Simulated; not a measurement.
Two states of VF2

```
V F
1.0
     5.04578    0.00000    0.00000
     0.00000    5.04578    0.00000
     0.00000    0.00000    3.31685
V F
2 4
Direct
  0.00000 0.00000 0.00000
  0.50000 0.50000 0.50000
  0.30400 0.30400 0.00000
  0.69600 0.69600 0.00000
  0.80400 0.19600 0.50000
  0.19600 0.80400 0.50000
```

The numbers come from plane-wave PAW DFT: r2SCAN, 500 eV, 5×5×7 Γ-centred k points, fermi-dirac occupations (width 0.0268 eV). Nothing was relaxed.

State A: V1 up, V2 up (collinear spin). State B: V1 up, V2 down (collinear spin).

**Question.** Compare the two self-consistent states.

**Answer.** State A is lower by 1.4 meV an atom at zero smearing.

```
state  free energy (meV/atom)  largest moment in a small sphere (μB)  net moment (μB/cell)  gap on mesh (eV)  pressure (GPa)  largest force (eV/Å)
    A                     0.0                                   2.37                  6.00              1.46           -10.5                  0.18
    B                     1.4                                   2.36                  0.00              2.16           -10.5                  0.19
```

Origin: a known structure type with other elements, at an estimated volume, so it need not be a known compound. Caveats: an odd or shifted mesh can miss the band edges, so this level's true gap may be smaller; atoms or cell far from equilibrium.

Run times: of two timed runs behind this (inputs of 6 atoms), the shorter took 66 s of wall time and the longer 77 s, on one thread (processor not recorded). The program was a development build.
